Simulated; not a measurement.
Level of theory: DFT PBE, scalar-relativistic, plane waves, PAW. All cells share a 420 eV cutoff and Γ-centred k meshes spaced at most about 0.3 Å⁻¹ (about 0.25 or finer for metals, 2π included). No spin polarisation.

Each guess is relaxed in cell and atoms at zero pressure, on a coarse mesh first where it starts far from rest and then on a converged one. The steps can't lower the symmetry of the start, but it can rise. Energies are static (0 K, no zero-point motion).

Two unrelaxed guesses for ZnCd3Te2:

A.

```cif
data_structure
_symmetry_space_group_name_H-M 'R-3m:H'
_symmetry_Int_Tables_number 166
_cell_length_a 8.4341
_cell_length_b 8.4341
_cell_length_c 8.9828
_cell_angle_alpha 90.000
_cell_angle_beta 90.000
_cell_angle_gamma 120.000
_cell_volume 553.38
loop_
_atom_site_label
_atom_site_type_symbol
_atom_site_symmetry_multiplicity
_atom_site_Wyckoff_symbol
_atom_site_fract_x
_atom_site_fract_y
_atom_site_fract_z
_atom_site_occupancy
Zn1 Zn 3 b 0.00000 0.00000 0.50000 1
Cd1 Cd 9 d 0.83333 0.16667 0.16667 1
Te1 Te 6 c 0.00000 0.00000 0.77080 1
```

B.

```cif
data_structure
_symmetry_space_group_name_H-M 'P-3m1'
_symmetry_Int_Tables_number 164
_cell_length_a 5.9200
_cell_length_b 5.9200
_cell_length_c 5.2380
_cell_angle_alpha 90.000
_cell_angle_beta 90.000
_cell_angle_gamma 120.000
_cell_volume 158.98
loop_
_atom_site_label
_atom_site_type_symbol
_atom_site_symmetry_multiplicity
_atom_site_Wyckoff_symbol
_atom_site_fract_x
_atom_site_fract_y
_atom_site_fract_z
_atom_site_occupancy
Zn1 Zn 1 b 0.00000 0.00000 0.50000 1
Cd1 Cd 3 f 0.50000 0.00000 0.50000 1
Te1 Te 2 d 0.33333 0.66667 0.17585 1
```

Task: Where do they end, and which end is lower?

Result: B ends lower, by 216 meV/atom. A: R-3m at 30.7 Å³/atom → R-3m at 47.3 Å³/atom; B: P-3m1 at 26.5 Å³/atom → P6/mmm at 34.2 Å³/atom. Counting Te atoms around Cd and Zn (those within 1.25 times the shortest such distance or 1.15 times the sum of covalent radii, 1.27 where that leaves under three; the shortest distance is added where it exceeds 1.18 times the sum of covalent radii), the end of A has Zn 2, Cd 2 and the end of B has Zn 12 from 4.8 Å, Cd 4. End of A. Conventional cell: a = 10.666 Å, c = 8.638 Å. Zn is surrounded by 2 Te at 2.47 Å and 6 Cd at 4.22 Å; Cd is surrounded by 2 Te at 3.11 Å, 2 Zn at 4.22 Å and 4 Cd at 4.22 Å; Te is surrounded by 1 Zn at 2.47 Å and 3 Cd at 3.11 Å. End of B. Conventional cell: a = 7.445 Å, c = 4.273 Å. Zn has 6 Cd at 3.72 Å and 2 Zn at 4.27 Å; around Cd lie 4 Te at 3.03 Å, 2 Zn at 3.72 Å, 4 Cd at 3.72 Å and 2 Cd at 4.27 Å; around Te lie 6 Cd at 3.03 Å.

Ends held by symmetry can be saddle points. Even the lowest of the cells shown lies +0.07 eV/atom against the elements. These runs have no spin–orbit coupling, which can matter for Te. Some structure types and database cells were kept out of the candidates from the start, so a known form may be missing.
